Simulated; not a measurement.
Method: DFT PBE, scalar-relativistic, plane waves, PAW. All cells share a 420 eV cutoff and Γ-centred k meshes spaced at most about 0.3 Å⁻¹ (about 0.25 or finer for metals, 2π included). No spin polarisation.

These are static total energies at zero pressure.

Two forms of Mg2BeS5 were relaxed alike.

A.

Space group Fmm2 (No. 42). a = 4.995 Å, b = 22.186 Å, c = 5.063 Å, α = 90.00°, β = 90.00°, γ = 90.00°
```csv
atom,site,symmetry,x,y,z
Mg,8c,m..,0.0000,0.1134,0.8965
Be,4a,mm2,0.5000,0.0000,0.9715
S,4a,mm2,0.5000,0.0000,0.3787
S,8c,m..,0.0000,0.4001,0.8949
S,8b,..2,0.2500,0.2500,0.3925
```

B.

Space group P1 (No. 1). a = 3.623 Å, b = 3.762 Å, c = 11.029 Å, α = 90.13°, β = 98.59°, γ = 90.39°
```tsv
atom	site	symmetry	x	y	z
Mg	1a	1	0.9356	0.9821	0.2235
Mg	1a	1	0.7437	0.9383	0.7763
Be	1a	1	0.3412	0.5954	0.9958
S	1a	1	0.8450	0.8863	0.0012
S	1a	1	0.2541	0.4247	0.7981
S	1a	1	0.6409	0.8174	0.5329
S	1a	1	0.4289	0.4689	0.2048
S	1a	1	0.0285	0.1048	0.4673
```

Question: Which form is favoured at zero pressure, and by what margin per atom?

Answer: B is lower, by 112 meV/atom. A has space group Fmm2 (No. 42), 17.5 Å³/atom and no gap on its mesh; B has space group P1 (No. 1), 18.6 Å³/atom and no gap. Counting S atoms around Be and Mg (those within 1.25 times the shortest such distance or 1.15 times the sum of covalent radii, 1.27 where that leaves under three; a plus sign parts nearer from farther groups), A has Mg 5, Be 1+2+2 and B has Mg 6, Be 4. B holds S–S pairs (shortest 1.99 Å); in A the shortest S–S distance is 2.50 Å, near bonding range too. Origin: A, invented; B, invented, then shaken at random and relaxed again.

No dispersion correction is applied, so the spacing and binding between layers, chains or molecules are poorly described (Fmm2), and this can change margins and order among such cells. Cells relaxed within their symmetry can be saddle points.
